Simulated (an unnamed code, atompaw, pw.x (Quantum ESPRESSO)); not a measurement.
**H (Z = 1): does the PAW (atompaw) potential hold in the solid?**

```
Element                 : hydrogen (H)
Generator               : atompaw 4.2.0.5
Type                    : PAW
Functional              : PBE
Relativity              : scalar-relativistic
Frozen core             : none
Valence charge          : 1
Reference configuration : 1s1
Partial waves           : 1s (bound): rc 1.50 bohr; 1s channel at 0.3 Ry: rc 1.50 bohr; 2p channel at 0.2 Ry: rc 1.50 bohr
Local potential         : troulliermartins scheme with l = 2 at 0 Ry, radius 1.30 bohr
Core correction         : none
Augmentation charge     : besselshape compensation charge, radius 1.30 bohr; PAW radius 1.50 bohr; waves and projectors: custom polynom2 7 10 vanderbiltortho
```

Atomic tests: cutoffs needed: 10 Ry and 15 Ry (the cutoffs (Ry, on a coarse ladder) from which the occupation-weighted sum of valence levels, in a spherical-Bessel basis at the reference potential, stays within 10 and 1 mRy of its value at 400 Ry); ghost test: no extra level below or beside the all-electron valence levels (s, p, d, f tested) (spherical-Bessel basis up to 400 Ry, 20 bohr box); lowest eigenvalue of the overlap operator: 0.98 (s channel).

Crystal test: sc H in pw.x 7.5, no spin, 18³ k-points, Fermi–Dirac smearing 0.01 Ry, cutoffs 40/400 Ry. The reference is all-electron LAPW (unnamed code) with the same functional, mesh and smearing; V0 and B0 come from Birch–Murnaghan fits to the pressures at five volumes. Errors are pseudo minus all-electron; Δ is the rms difference of the E(V) curves that follow from these fits, minima aligned, over ±6 % about the mean V0. Mesh and smearing are coarse, so the numbers serve the comparison and aren't converged zero-temperature values; the lattice is a test structure that the element need not adopt.

All-electron: a0 = 1.457 Å (V0 = 3.09 Å³/atom), B0 = 101.5 GPa.

Task: How far does the potential miss the all-electron equation of state?

Result: mean pressure error (GPa): +0.97; a0 (Å): 1.461; a0 error (%): +0.31; B0 error (%): -0.6; Δ (meV/atom): 0.6. The largest radius (1.50 bohr) exceeds half the bond length (1.37 bohr), so the spheres overlap, which is one possible source of error among others.

| V (Å³/atom) | P all-electron (GPa) | P pseudo (GPa) |
| --- | --- | --- |
| 2.904 | 6.98 | 8.09 |
| 2.981 | 3.90 | 4.94 |
| 3.057 | 1.13 | 2.10 |
| 3.133 | -1.36 | -0.45 |
| 3.210 | -3.61 | -2.76 |

Task: At the middle volume, how do free energy and pressure move when the wave cutoff is lowered (ecutrho held at 400 Ry)?

Result:

```
cutoff (Ry)  shift of F (meV/atom)  shift of P (GPa)
         18                   +2.1             -0.49
         24                   +0.2             -0.02
         32                   +0.0             -0.00
```

The run at the middle volume (220 k-points, 5 iterations) took about 2.8 s on one core of a shared host (Intel(R) Xeon(R) Platinum 8488C, 96 threads, 372 GiB, load 65).
